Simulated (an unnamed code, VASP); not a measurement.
Co: VASP beside the unnamed code

INCAR

```
SYSTEM = Co
PREC = Accurate
ENCUT = 520
EDIFF = 1E-6
ISMEAR = -1
SIGMA = 0.1
LREAL = .FALSE.
LASPH = .TRUE.
NELM = 100
ALGO = Normal
ISIF = 2
LWAVE = .FALSE.
LCHARG = .TRUE.
GGA = RE
LELF = .TRUE.
LVHAR = .TRUE.
NBANDS = 10
```

KPOINTS

```
regular mesh
0
G
  15 15 15
  0 0 0
```

The input POSCAR:

```
Co
1.0
    2.3596390473      0.0000000000      0.0000000000
    0.0000000000      2.3596390473      0.0000000000
    0.0000000000      0.0000000000      2.3596390473
Co
1
Direct
    0.0000000000      0.0000000000      0.0000000000
```

Input for the unnamed code:

```yaml
crystal:
  lattice:
    - [2.3596390473, 0.0, 0.0]
    - [0.0, 2.3596390473, 0.0]
    - [0.0, 0.0, 2.3596390473]
  atoms:
    - { symbol: Co, position: [0.0, 0.0, 0.0] }
hamiltonian:
  xc: revpbe
  pseudopotentials:
    kind: paw
    paw:
      Co: "pseudopotentials/Co.paw"
basis:
  ecutwfc: 420
  fft_grid_basis: typed
kpoints:
  mp_grid: { grid: [15, 15, 15], shift: [0, 0, 0] }
magnetization:
  spin_polarized: false
scf:
  occupations: { method: fermi_dirac, width: 0.1 }
  lower_state_search: "off"
output:
  stress: true
  write_density: true
  write_potential: true
  elf: true
  volumetric_format: npy
```

Alike in both runs: task single point; functional revPBE; k mesh 15 × 15 × 15; occupations fermi-dirac, width 0.1 eV; no spin polarisation.

|  | VASP | unnamed code |
| --- | --- | --- |
| version | VASP 6.6.1 | unnamed code |
| potentials or method | VASP PAW PBE potentials, release 64 (Co) | plane waves (420 eV) with PAW, scalar-relativistic |
| plane-wave cutoff (eV) | 520 | 420 |
| valence electrons in the cell | 9 | 17 |

|  | VASP | unnamed code | unnamed code less VASP |
| --- | --- | --- | --- |
| pressure (GPa) | -11.1 | -10.8 | +0.33 |

With one functional, cell and mesh, what is left measures potentials, basis and numerics. The two sets of potentials don't hold the same shells in valence.

Caveats: the PAW data sets were made with another functional, which shifts forces and pressure a little (VASP); the run has no spin polarisation. Spin polarisation is off, so any magnetic state and its effect on volume and gap are missing.

Run times:

|  | VASP | unnamed code |
| --- | --- | --- |
| wall time | not given | 1.5 s |
| run on | 1 core | 2 threads |
| processor | Intel Xeon 6975P-C (Granite Rapids) | Arm Neoverse N1 |
| launch command | `mpirun -np 1 vasp_std > vasp.out` | not recorded |

Each run was timed once on a shared host, so it is rough. A time includes anything else that the run computed. The unnamed code was a development build. These times show the scale of the cost.
